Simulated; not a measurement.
Trial structure of SnPbSe2, not yet relaxed:

```xyz
4
Lattice="4.3396 0.0000 0.0000 0.0000 4.3396 0.0000 0.0000 0.0000 6.1371" Properties=species:S:1:pos:R:3 pbc="T T T"
Sn    2.1698    2.1698    3.0686
Pb    0.0000    0.0000    0.0000
Se    0.0000    0.0000    3.0686
Se    2.1698    2.1698    0.0000
```

These are results of DFT PBE, scalar-relativistic, plane waves, PAW, not measurements. Settings: cutoff 420 eV, Γ-centred mesh 4×4×4 on the computed 4-atom cell, Gaussian smearing of 0.10 eV; no spin polarisation.

Formation energies are uncorrected and refer to the elements' standard structures at the same level. The references include grey tin.

Problem. Estimate its pressure, forces and energy as it stands.

Solution. The pressure is -0.1 GPa (the mean over three directions, positive in compression), the largest force is 0.00 eV/Å (symmetry fixes the atoms), and the energy is −0.49 eV/atom against the elements. The shortest distance is 3.07 Å.

Problem. Is it a good guess?

Solution. A good one: relaxing gains under 0.1 eV/atom (the start's value is from the coarse mesh, so the gain is rough) in 6 ionic steps and ends at −0.49 eV/atom on the finer mesh. The symmetry stays P4/mmm (No. 123). The volume per atom stays near 29.0 Å³. The shortest distance stays 3.07 Å (Pb–Se and Sn–Se). Conventional cell: a = 4.344 Å, c = 6.144 Å. Sn has 6 Se at 3.07 Å; around Pb lie 6 Se at 3.07 Å; around Se on its first site lie 4 Sn at 3.07 Å and 2 Pb at 3.07 Å; 1 more site not described.

The last run used a 10×10×8 mesh (in the run's order of axes) for its 4-atom cell and Gaussian smearing of 0.10 eV. Spin–orbit coupling, which can matter for Pb, is left out. The reference form of Se is held partly by dispersion forces, which this level lacks. The relaxation can't lower the symmetry of the start, and the grade says only how near the guess is to its own end. A later test with randomly moved atoms ended 4 meV/atom lower, in Pm at a loose tolerance, which is no clear verdict on its stability.

Wall times with 4 atoms in the input, where recorded: PBE single point, 4.7 s; PBE cell relaxation (2 runs), 53 to 55 s each. They ran on one thread of Intel Xeon Platinum 8259CL (Skylake/Cascade Lake). Launch command: `dft run input.yaml --threads 1 --pin off --max-ram 2560MiB --backend cpu --events-out ev --progress --plain --runs-dir out`. The times give a sense of scale, and aren't a controlled comparison. The hosts were shared with other jobs. The program was a development build.
